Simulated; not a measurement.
# Cs₂SnH₆O₁₂: ¹⁷O NMR of the central transition

Cell: a diffraction structure from the COD, ions relaxed with PBE at fixed cell.

```cif
data_Cs2SnH6O12
_symmetry_space_group_name_H-M 'P-3'
_symmetry_Int_Tables_number 147
_cell_length_a 7.5575
_cell_length_b 7.5575
_cell_length_c 5.1050
_cell_angle_alpha 90.000
_cell_angle_beta 90.000
_cell_angle_gamma 120.000
loop_
_atom_site_label
_atom_site_type_symbol
_atom_site_symmetry_multiplicity
_atom_site_Wyckoff_symbol
_atom_site_fract_x
_atom_site_fract_y
_atom_site_fract_z
Cs Cs 2 d 0.6667 0.3333 0.6118
Sn Sn 1 b 0.0000 0.0000 0.5000
H H 6 g 0.2978 0.0270 0.9995
O10 O 6 g 0.2635 0.1881 0.2705
O16 O 6 g 0.3628 0.0754 0.1785
```

One atom of each set is listed.

Computed with an electronic-structure code: DFT, PBE, plane waves and PAW (field gradients read without the response of the frozen cores, which leaves them typically 4 to 6 % off), scalar-relativistic, 420 eV cutoff, Γ-centred 5×5×6 k-points, Fermi–Dirac smearing 0.05 eV.

¹⁷O has I = 5/2 and Q = -25.58 mb (Pyykkö 2018); at 18.8 T its Larmor frequency is ν₀ = 108.6 MHz. Only the quadrupole interaction is simulated: positions count from each site's isotropic chemical shift, and shift anisotropy, dipolar and J coupling are left out.

Problem. Give C_Q, η, the quadrupolar product P_Q = |C_Q|(1 + η²/3)^½, the second-order isotropic shift and the breadth of the pattern (static powder) for each O site.

Solution. 

| site | first shell | C_Q (MHz) | η | P_Q (MHz) | δ_QIS (ppm) | breadth (kHz) |
| --- | --- | --- | --- | --- | --- | --- |
| O10 | 1 O at 1.47 Å, 1 Sn at 2.13 Å; also 2 H at 1.60–1.94 Å, 1 Cs at 3.19 Å | -17.6 | 0.44 | 18.2 | -168 | 125 |
| O16 | 1 H at 1.01 Å, 1 O at 1.47 Å, angle 102°; also 1 Sn at 3.00 Å, 2 Cs at 3.08–3.17 Å | -17.3 | 0.70 | 18.6 | -177 | 141 |

δ_QIS = −(ν_Q²/30ν₀²)[I(I+1) − 3/4](1 + η²/3) × 10⁶ ppm with ν_Q = 3|C_Q|/[2I(2I−1)]; it falls as 1/B₀² in ppm, and the breadth as 1/B₀ in kHz.

The structure holds O–O bonds (1.47 Å). At O10 V_zz points along the shorter of its two bonds, to O (within 4°). At O16 V_zz points along the longer of its two bonds, to O (within 8°).

Without spin–orbit coupling (the program notes it for Sn) the gradients can shift by some per cent, and by up to a factor of two, as the program warns. The entry's hydrogen positions were far off; the other atoms hardly move on relaxation.

Hardware: 1 thread of Arm Neoverse V2 (aarch64; 8 cores open to the job, memory cap 3.0 GiB, no GPU), a shared host with a load of 0.5 a core. Wall time 48 s, CPU time 48 s, peak memory 0.72 GiB.
